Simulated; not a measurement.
# What a change of settings does to a run on ZrO2

The cell was built from the CdI2 type and relaxed in the same program, and has space group P-3m1; it needn't be a known or the stable phase.

First run: DFT, PBE, all-electron LAPW, scalar-relativistic.

Command: `dft run input.yaml --threads 1 --pin off --max-ram 4096MiB --backend cpu --events-out ev --progress --plain --runs-dir out` The run took 42 s on 1 thread of AMD EPYC 7B13 (Zen 3), with other jobs on the host, peak memory 0.73 GiB.

```yaml
crystal:
  lattice:
    - [3.2769601303, 0.0, 0.0]
    - [-1.6384800652, 2.83793072, 0.0]
    - [0.0, 0.0, 5.5977425721]
  atoms:
    - { symbol: Zr, position: [0.0, 0.0, 0.0] }
    - { symbol: O, position: [0.3333333333, 0.6666666667, 0.1721948386] }
    - { symbol: O, position: [0.6666666667, 0.3333333333, 0.8278051614] }
kpoints:
  mp_grid: { grid: [13, 13, 7] }
scf:
  occupations: { method: fermi_dirac, width: 0.28 }
hamiltonian:
  xc: pbe
  pseudopotentials: { kind: all_electron, lapw: { basis_error: 0.001 } }
output:
  forces: true
  stress: true
  eigenvalues: true
```

Result: converged; pressure 0.00 GPa; gap on the k mesh 4.33 eV (the mesh can miss the band edges); 9 SCF iterations.

A second run of a changed input logged this at its end:

```
Error: YAML parse error: error: line 22 column 1: unknown variant `2.5`, expected one of low, medium, high
  --> <input>:22:1
   |
20 |   stress: true
21 |   eigenvalues: true
22 | accuracy: 2.5
   | ^ unknown variant `2.5`, expected one of low, medium, high
```

Q: What was wrong with the input?

A: A value of the wrong type, by this change (others could give a like log):
```diff
@@ -12,4 +12,5 @@
 scf:
   occupations: { method: fermi_dirac, width: 0.28 }
+  max_iter: 50
 hamiltonian:
   xc: pbe
@@ -19,3 +20,4 @@
   stress: true
   eigenvalues: true
+accuracy: 2.5
```
